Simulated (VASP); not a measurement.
# Pd (an interface model): single point with PBE

Crystal: Pd (an interface model).

```xyz
5
Lattice="2.7850 0.0000 0.0000 -1.3925 2.4118 0.0000 0.0000 0.0000 11.4209" Properties=species:S:1:pos:R:3 pbc="T T T"
Pd    0.0000    0.0000    0.0091
Pd    0.0000    1.6079    2.2979
Pd    1.3925    0.8039    4.5684
Pd   -1.3925    2.4118    6.8388
Pd    0.0000    1.6079    9.1276
```

The cell was built by a generator and needn't be a form met in nature.

- Program: VASP 6.6.1
- Task: single point
- Functional: PBE
- Potentials or basis: VASP PAW PBE potentials, release 64 (Pd)
- Cutoff: 520 eV
- k mesh: 19 × 19 × 7
- Occupations: methfessel-paxton, width 0.1 eV
- Spin: no spin polarisation

The pressure is -0.3 GPa and the largest force is 0.003 eV/Å.

Forces in eV/Å, atoms in the order of the input:
```
Pd   0.000  0.000 -0.003
Pd   0.000  0.000 -0.003
Pd   0.000  0.000  0.000
Pd   0.000  0.000  0.003
Pd   0.000  0.000  0.003
```

Stress tensor (GPa, compression positive):
```
-0.50  0.00  0.00
 0.00 -0.50  0.00
 0.00  0.00  0.03
```

Levels at points of the mesh, in eV from the Fermi level:
```csv
k point,band 23,band 24,band 25,band 26,band 27,band 28
"(0.00, 0.00, 0.00)",-1.01,-1.01,-0.34,-0.34,-0.29,-0.26
```

Wall time 4.1 min on 2 MPI ranks on Intel(R) Xeon(R) Platinum 8488C (Sapphire Rapids) (shared host), peak memory 0.51 GiB a rank.

Caveat: the bands computed are all filled at some k points, so no gap is given.
